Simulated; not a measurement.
## Two states of GdSn3

```
CELL_PARAMETERS angstrom
4.75793 0.00000 0.00000
0.01811 -4.72729 0.00000
0.00000 0.00000 24.39633
ATOMIC_POSITIONS crystal
Sn 0.49957 0.50403 0.34841
Sn 0.55829 0.50905 0.53654
Sn 0.52669 0.00539 0.45205
Sn 0.54963 0.97964 0.64333
Sn 0.98125 0.48288 0.44948
Sn 0.04232 0.50413 0.65159
Gd 0.00590 0.01747 0.34985
Gd 0.03112 0.00090 0.55063
```

Level: a composed functional ({exchange: {rpw86: 0.58, slater: 0.42}, correlation: pbesol}), dipole correction along c; 420 eV; 4×4×1 (shifted by 0, 0.5, 0 steps) mesh; fermi-dirac occupations (width 0.0141 eV); the program, fixed geometry.

State A: Gd7 up, Gd8 up (collinear spin). State B: Gd7 up, Gd8 down (collinear spin).

Task: Which state is lower, and how do they differ?

Result: State B is lower by 3.6 meV an atom at zero smearing. So small a gap isn't resolved on this mesh where a state is a metal.

```csv
state,free energy (meV/atom),largest moment in a small sphere (μB),net moment (μB/cell),gap on mesh (eV),pressure (GPa),largest force (eV/Å)
A,3.5,6.93,14.05,metal,-1.5,1.67
B,0.0,6.96,0.24,metal,-1.5,1.66
```

Origin: a slab in vacuum, so it need not be a known compound. Caveats: the exchange-correlation potential is rough where the density is thin; the k mesh is coarse if the cell is a metal; atoms or cell far from equilibrium; forces of this functional can be a tenth off on these datasets; stress is the mean over slab and vacuum; f shells without a U or exact exchange are poorly placed.

Timing: of two timed runs behind this (inputs of 8 atoms), the shorter took 4.9 min of wall time and the longer 5.1 min, on one thread (processor not recorded). The program was a development build.
